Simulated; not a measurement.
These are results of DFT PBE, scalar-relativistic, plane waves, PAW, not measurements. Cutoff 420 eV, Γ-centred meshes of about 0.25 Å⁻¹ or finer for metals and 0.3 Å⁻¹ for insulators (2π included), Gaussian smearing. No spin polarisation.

These are static total energies at zero pressure.

Two forms of SiP₇ were relaxed alike.

A. Space group Pm-3m (No. 221), cubic, a = 4.914 Å. Si has 6 P at 2.46 Å; P on a site of symmetry 4/mmm is surrounded by 2 Si at 2.46 Å and 4 P at 2.46 Å; P on a second site of symmetry 4/mmm is surrounded by 6 P at 2.46 Å; P on a site of symmetry m-3m is surrounded by 6 P at 2.46 Å.

B. Space group Pm (No. 6), monoclinic, a = 4.255 Å, b = 3.386 Å, c = 10.577 Å, β = 92.2°. Si is surrounded by 3 P at 2.28–2.34 Å; P on its first site has 3 P at 2.25 Å; P on its second site is surrounded by 1 P at 2.25 Å and 2 Si at 2.28 Å; P on its third site is surrounded by 2 P at 2.25 Å and 1 Si at 2.34 Å; around P on its fourth site lie 3 P at 2.25–2.26 Å; 3 more sites not described.

Question: Which would you expect to be lower, and how large is the difference?

Answer: They are level within the accuracy (3 meV/atom apart, with A the lower in these runs). A has space group Pm-3m (No. 221), 14.8 Å³/atom and no gap on its mesh; B has space group Pm (No. 6), 19.0 Å³/atom and no gap. Counting P atoms around Si (those within 1.25 times the shortest such distance or 1.15 times the sum of covalent radii), A has Si 6 and B has Si 3. A holds P–P bonds in all directions (shortest 2.46 Å); B holds P–P nets (shortest 2.25 Å). Even the lower one lies +0.08 eV/atom against the reference forms of the elements (uncorrected), so neither is stable at this level. Both come from trial cells of a structure search, whose lowest cell (R3m, 16.6 Å³/atom) lies 57 meV/atom below the lower of the two.

For metals, differences of a few meV/atom aren't resolved. Weakly bound directions are ill-defined at this level, which has no dispersion term (Pm), and this can change margins and order among such cells. In Pm-3m, Pm an odd number of electrons in the primitive cell allows no gap without spin; a larger cell or a magnetic state could open one. Cells relaxed within their symmetry can be saddle points. Some types were kept out of the candidates beforehand, so the set may lack a known form.

Timing: 3 of the runs behind this (PBE cell relaxation; inputs of 8 atoms) needed 23 s to 11 min of wall time each, on one thread of Intel Xeon at 2.7 GHz. Launch command: `dft run input.yaml --threads 1 --pin off --max-ram 2560MiB --backend cpu --events-out ev --progress --plain --runs-dir out`. The hosts were shared, so the times are rough. The program was a development build.
